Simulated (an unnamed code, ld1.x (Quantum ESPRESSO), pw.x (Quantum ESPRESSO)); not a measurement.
## From atom to crystal: TM potential for Rb

ld1.x (Quantum ESPRESSO) 7.5 input, shortened:

```
&input
   title='Rb', zed=37., rel=1, dft='PW', iswitch=3,
   config='[Kr] 4d-2 5s1 5p0'
 /
 &inputp
   pseudotype=2, tm=.true., lloc=0,
   nlcc=.true., new_core_ps=.true.
 /
3
5P  2  1   0.00   0.00  4.10  4.10  0.0
4D  3  2  -2.00   0.05  4.15  4.15  0.0
5S  1  0   1.00   0.00  4.20  4.20  0.0
 &test
   configts(1)='5s1 5p0'
 /
```

Atomic tests: cutoffs needed: 6 Ry and 6 Ry (the cutoffs (Ry, on a coarse ladder) from which the occupation-weighted sum of valence levels, in a spherical-Bessel basis at the reference potential, stays within 10 and 1 mRy of its value at 400 Ry); ghost test: no extra level below or beside the all-electron valence levels (p, d, s, f tested) (spherical-Bessel basis up to 400 Ry, 20 bohr box); largest excitation error: -9.6 meV (all-electron minus pseudo) for 5s0 5p1, out of 2 test configurations.

Crystal test: bcc Rb in pw.x 7.5, no spin, 9³ k-points, Fermi–Dirac smearing 0.01 Ry, cutoffs 50/200 Ry. The lattice is a test structure that the element need not adopt, and mesh and smearing are coarse.

pw.x input:

```
&control
  calculation='scf', prefix='x', pseudo_dir='./', outdir='./tmp', tstress=.true., disk_io='none'
/
&system
  ibrav=0, nat=1, ntyp=1, ecutwfc=50, ecutrho=200, nbnd=7,
  occupations='smearing', smearing='fd', degauss=0.01
/
&electrons
  conv_thr=1e-09, mixing_beta=0.4, electron_maxstep=70
/
ATOMIC_SPECIES
Rb 1.0 Rb.UPF
CELL_PARAMETERS angstrom
  -2.69053614 2.69053614 2.69053614
  2.69053614 -2.69053614 2.69053614
  2.69053614 2.69053614 -2.69053614
ATOMIC_POSITIONS crystal
Rb 0.0000 0.0000 0.0000
K_POINTS automatic
9 9 9 0 0 0
```

```bash
pw.x < Rb.scf.in > Rb.scf.out
```

Problem. How does the run end?

Solution. It converges; the pressure is -0.02 GPa against -0.01 GPa from all-electron LAPW.  The log shows:

```
     using ibrav=0 with symmetry is DISCOURAGED, use correct ibrav instead
     lattice parameter (alat)  =       8.8064  a.u.
     unit-cell volume          =     525.7425 (a.u.)^3
     number of electrons       =         1.00
     number of Kohn-Sham states=            7
     kinetic-energy cutoff     =      50.0000  Ry
     charge density cutoff     =     200.0000  Ry
     scf convergence threshold =      1.0E-09
     Exchange-correlation= PW
     number of k points=    35  Fermi-Dirac smearing, width (Ry)=  0.0100
     iteration #  1     ecut=    50.00 Ry     beta= 0.40
     total energy              =      -3.12835808 Ry
     estimated scf accuracy    <       0.00035184 Ry
     iteration #  2     ecut=    50.00 Ry     beta= 0.40
     total energy              =      -3.12836208 Ry
     estimated scf accuracy    <       0.00012758 Ry
     iteration #  3     ecut=    50.00 Ry     beta= 0.40
     total energy              =      -3.12836362 Ry
     estimated scf accuracy    <       0.00000003 Ry
     iteration #  4     ecut=    50.00 Ry     beta= 0.40
     total energy              =      -3.12836372 Ry
     estimated scf accuracy    <          4.3E-09 Ry
     iteration #  5     ecut=    50.00 Ry     beta= 0.40
     total energy              =      -3.12836373 Ry
     estimated scf accuracy    <          4.0E-09 Ry
     iteration #  6     ecut=    50.00 Ry     beta= 0.40
     the Fermi energy is    -0.3521 ev
!    total energy              =      -3.12836373 Ry
     estimated scf accuracy    <          3.8E-10 Ry
     smearing contrib. (-TS)   =      -0.00367086 Ry
     The total energy is F=E-TS. E is the sum of the following terms:
     one-electron contribution =       0.30001975 Ry
     hartree contribution      =       0.00161044 Ry
     xc contribution           =      -3.06843910 Ry
     ewald contribution        =      -0.35788396 Ry
     convergence has been achieved in   6 iterations
          total   stress  (Ry/bohr**3)                   (kbar)     P=       -0.22
     Message from routine punch:
     Nothing written, as per user request (disk_io='none')
```

Run time: one of the runs behind this needed 1.1 s on one thread of Arm Neoverse V1. The machine was shared with other jobs.
